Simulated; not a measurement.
Ionic part of the dielectric constant of ZrTl2F6, mode by mode

The calculation used DFT PBE, scalar-relativistic, plane waves, PAW. Settings: 420 eV plane-wave cutoff, Γ-centred 6×4×4 mesh, fixed occupations. No spin polarisation. Phonons by linear response, acoustic sum rule imposed.

Space group P-1 (No. 2), triclinic, a = 6.630 Å, b = 6.813 Å, c = 6.853 Å, α = 98.5°, β = 113.2°, γ = 113.0°. Zr is surrounded by 6 F at 2.03 Å; Tl has 6 F at 2.78–2.96 Å; F on its first site is surrounded by 1 Zr at 2.03 Å, 4 F at 2.82–2.93 Å and 2 Tl at 2.87 Å; around F on its second site lie 1 Zr at 2.03 Å, 1 Tl at 2.78 Å, 4 F at 2.82–2.93 Å and 1 Tl at 2.96 Å; around F on its third site lie 1 Zr at 2.03 Å, 1 Tl at 2.78 Å, 4 F at 2.82–2.93 Å and 1 Tl at 2.96 Å.

It was reached by relaxing an invented guess, and it needn't be the stable form of this composition. Spin–orbit coupling is left out, which matters for heavy elements. Modes under 40 cm⁻¹ are poorly fixed.

The primitive cell has V = 244.76 Å³ and ε∞,yy = 2.146. Each polar mode adds Δε = (4.92064×10⁷/V)·S/ν² along y, with S its oscillator strength in e²/amu, ν in cm⁻¹ and V in Å³.

Q: From these modes, find each Δε and ε0,yy.
```csv
ν (cm⁻¹),S_yy (e²/amu)
55.11,0.00877
65.20,0.01059
66.42,0.06259
105.09,0.00272
105.47,0.01581
139.07,0.00071
191.55,0.02208
203.02,0.00016
219.42,0.06086
439.83,0.1877
446.06,0.5215
452.23,0.01353
```

A:
```tsv
ν (cm⁻¹)	Δε
55.11	0.58
65.20	0.50
66.42	2.85
105.09	0.05
105.47	0.29
139.07	0.01
191.55	0.12
203.02	0.00
219.42	0.25
439.83	0.20
446.06	0.53
452.23	0.01
```

The sum is 5.39, so ε0,yy = 7.54; the run's tensor has 7.53.

The modes are given without the long-range field that lifts LO modes in polar crystals.

Time and hardware: the PBE phonon run behind this took 7.7 min (wall time) on 4 threads of Arm Neoverse V2, with a peak memory of 2.7 GiB. The command was `dft run input.yaml --threads 4 --pin off --max-ram 8192MiB --backend cpu --events-out ev --progress --plain --runs-dir out`. The host was shared with other jobs. The program was a development build.
